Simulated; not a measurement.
**In started on a Zn site and a Zn vacancy, 4.55 Å apart on the ideal sites in wurtzite ZnO, 95 atoms, charge 0**

All numbers come from an electronic-structure code (PAW, plane waves, no spin–orbit coupling) at the single k point (¼, ¼, ¼) without its symmetry partners. The atoms were relaxed with PBEsol in a fixed cell; other functionals are single points on those atoms unless said otherwise. The valence top and gap of the host come from its small cell on a dense mesh, with the band extrema sought between the mesh points, lined up by the mean potential, PBEsol gap 0.70 eV, r²SCAN gap 1.24 eV.

Cell: a = 9.690 Å, b = 11.189 Å, c = 10.429 Å, α = 90.00°, β = 90.00°, γ = 90.00°.

Nearest atoms after relaxation, from the placed atom (for vacancies from the middle of the vacant sites): O at 2.05 Å, O at 2.05 Å, O at 2.06 Å, O at 2.08 Å, O at 3.13 Å, Zn at 3.26 Å, Zn at 3.27 Å, Zn at 3.28 Å.

Chemical potentials μ are those of reference phases of the elements at zero temperature by the same functional (the usual solids, diamond for C, grey Sn, and the molecules H2, N2, O2, F2, Cl2, Br2 and S8).

```
functional  E(defect) − E(host) − Σ nμ + q·E_VBM (eV)  monopole (eV)  alignment (eV)  formation energy at E_F = VBM (eV)  moment (μB)              wall time, shared host
    PBEsol                                       4.60           0.00            0.00                                4.60          1.0  7.6 s on NVIDIA GB200 (relaxation)
    r²SCAN                                       5.05           0.00            0.00                                5.05          1.0               8.4 s on NVIDIA GB200
```

r²SCAN one-electron levels near the gap (the ten most localised at most), from the host's valence top:

| level (eV) | spin | filling | atoms sharing it | element of the atom with most weight |
| --- | --- | --- | --- | --- |
| -0.28 | up | 1.00 | 53.4 | spread |
| -0.26 | down | 1.00 | 53.5 | spread |
| -0.25 | up | 1.00 | 37.6 | spread |
| -0.19 | up | 1.00 | 20.3 | O |
| -0.18 | down | 1.00 | 35.8 | spread |
| -0.15 | down | 1.00 | 43.9 | spread |
| -0.04 | up | 1.00 | 13.4 | O |
| -0.04 | down | 1.00 | 13.5 | O |
| 0.07 | down | 0.99 | 12.6 | O |
| 0.17 | down | 0.01 | 14.4 | O |

The charge may sit partly in a band of the host, at the cell's one k point and not at the band edge; then the formation energy is too high and the charge correction doesn't apply as it stands.

PBEsol tends to spread a hole over several anions where a hybrid would trap it on one, and single points on PBEsol atoms lack that distortion.

All elements are taken at their own reference at once; growth conditions shift these energies, within the limits that competing phases set.

One k point and a cell of this size can leave errors of several tenths of an eV in such numbers.

The moment of 1.0 μB in both functionals fits simple electron counting: a zinc vacancy leaves two holes in the O 2p states, and indium, with one valence electron more than zinc, fills one of them. The pair is thus a partly compensated acceptor, not a donor, and in the neutral state it keeps one unpaired electron. The In–O distances of 2.05 to 2.08 Å are somewhat longer than the Zn–O bonds of the host, as expected for the larger In³⁺ ion.

The empty spin-down level has its largest weight on oxygen but is shared by about 14.4 atoms. Zinc vacancies in ZnO are known instead for holes localised on neighbouring oxygen atoms, so the spread seen here probably reflects the missing polaronic distortion and is no evidence of shallow acceptor behaviour. Coulomb attraction between the ionised donor and acceptor should favour pairing, but without the energies of the two separate defects the calculation doesn't show whether this pair is bound.
